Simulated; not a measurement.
## Ti2O3 under strain — electric field gradients

The cell is a structure deposited in the COD, relaxed with PBE at fixed cell and then changed (z compressed by 2 %, ions relaxed).

```
Ti O
1.0
     2.57450    1.48639    4.45638
    -2.57450    1.48639    4.45638
     0.00000   -2.97278    4.45638
Ti O
4 6
Direct
  0.84670 0.84670 0.84670
  0.65330 0.65330 0.65330
  0.15330 0.15330 0.15330
  0.34670 0.34670 0.34670
  0.06336 0.43664 0.75000
  0.75000 0.06336 0.43664
  0.43664 0.75000 0.06336
  0.93664 0.56336 0.25000
  0.25000 0.93664 0.56336
  0.56336 0.25000 0.93664
```

Atom numbers follow the list; atoms alike are taken as one site, whose name carries the number of the first.

All values are calculated (DFT, PBE, plane waves and PAW, scalar-relativistic, collinear spin, 420 eV cutoff, Γ-centred 9×9×9 k-points, Fermi–Dirac smearing 0.05 eV), not measured. Start moments as typed (μB): 1 on each Ti, none on the rest.

C_Q = eQV_zz/h, which is 24.18 MHz for Q = 1 b and V_zz = 10²¹ V/m²; η = (V_xx − V_yy)/V_zz. Directions are in the Cartesian axes of the cell vectors above, for the atom listed; none is given where the gradient is under 0.02 or η is above 0.95.

```csv
site,first atom,first shell,V_zz (10²¹ V/m²),η,"direction of V_zz (x, y, z)"
Ti,1,6 O at 2.00–2.07 Å,-1.67,0.00,0.00 0.00 1.00
O,5,4 Ti at 2.00–2.07 Å,-2.67,0.17,0.00 0.76 0.65
```

An axis of threefold or higher order runs through Ti, so V_zz lies along it and η is zero.

The run finds no gap above 0.1 eV (a metal, or nearly one), so the gradients can move by 10 % or more with the k-mesh. Semilocal functionals can leave a metal where correlation in the d or f shell opens a gap in the real compound, and that would change the values at and beside Ti. At this changed cell the PBE pressure is 6 GPa. The start moments die out, and the run ends without spin.

Time and hardware: the run behind this (10 atoms in its input) took 55 s on 4 threads of Intel Xeon Platinum 8259CL (Skylake/Cascade Lake), with a peak memory of 1.1 GiB. Launch command: `dft run input.yaml --threads 4 --pin off --max-ram 8192MiB --backend cpu --events-out ev --progress --plain --runs-dir out`. The host was shared, so the time is rough. The program was a development build.
